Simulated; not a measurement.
All numbers below come from an electronic-structure code, DFT PBE, scalar-relativistic, plane waves, PAW. All cells share a 420 eV cutoff and Γ-centred k meshes spaced at most about 0.3 Å⁻¹ (about 0.25 or finer for metals, 2π included). No spin polarisation.

Each guess is relaxed in cell and atoms at zero pressure, on a coarse mesh first where it starts far from rest and then on a converged one. The steps can't lower the symmetry of the start, but it can rise. Energies are static (0 K, no zero-point motion).

Two unrelaxed guesses for WAuS4:

A.

```
W S Au
1.0
     3.99404    0.00000    0.00000
    -1.99702    3.45894    0.00000
     0.00000    0.00000    8.11913
W S Au
1 4 1
Direct
  0.00000 0.00000 0.50000
  0.33333 0.66667 0.75959
  0.33333 0.66667 0.24041
  0.66667 0.33333 0.75959
  0.66667 0.33333 0.24041
  0.00000 0.00000 0.00000
```

B.

```
W S Au
1.0
     0.00000    3.94323    3.94323
     3.94323    0.00000    3.94323
     3.94323    3.94323    0.00000
W S Au
1 4 1
Direct
  0.50000 0.50000 0.50000
  0.61633 0.61633 0.15101
  0.15101 0.61633 0.61633
  0.61633 0.15101 0.61633
  0.61633 0.61633 0.61633
  0.00000 0.00000 0.00000
```

**Question.** Where do they end, and which end is lower?

**Answer.** B ends lower, by 284 meV/atom. A: P6/mmm at 18.7 Å³/atom → P6/mmm at 16.5 Å³/atom; B: F-43m at 20.4 Å³/atom → F-43m at 34.3 Å³/atom. Counting S atoms around Au and W (those within 1.25 times the shortest such distance or 1.15 times the sum of covalent radii; the shortest distance is added where it is long for a bond), the end of A has W 12, Au 12 from 3.1 Å and the end of B has W 4, Au 12 from 3.9 Å. The end of A holds S–S pairs (shortest 2.34 Å); in the end of B the shortest S–S distance is 3.03 Å. End of A. Conventional cell: a = 4.383 Å, c = 5.944 Å. W is surrounded by 12 S at 2.79 Å and 2 Au at 2.97 Å; S has 1 S at 2.34 Å, 3 S at 2.53 Å, 3 W at 2.79 Å and 3 Au at 3.11 Å; Au has 2 W at 2.97 Å and 12 S at 3.11 Å. End of B. Conventional cell: a = 9.368 Å. Around W lie 4 S at 2.20 Å; S has 1 W at 2.20 Å, 3 S at 3.03 Å, 3 S at 3.59 Å and 3 Au at 3.86 Å; Au has 12 S at 3.86 Å (long contacts).

Ends held by symmetry can be saddle points. Even the lowest of the cells shown lies +0.52 eV/atom against the elements. Weakly bound directions are ill-defined at this level, which has no dispersion term (F-43m), and this can change margins and order among such cells. Spin–orbit coupling, which can matter for Au and W, is left out. In F-43m, P6/mmm an odd number of electrons in the primitive cell allows no gap without spin; a larger cell or a magnetic state could open one. A magnetic state wasn't ruled out in cells without spin, among them F-43m, P6/mmm. Some candidate types were left out of the draw beforehand, so a known form may be missing.
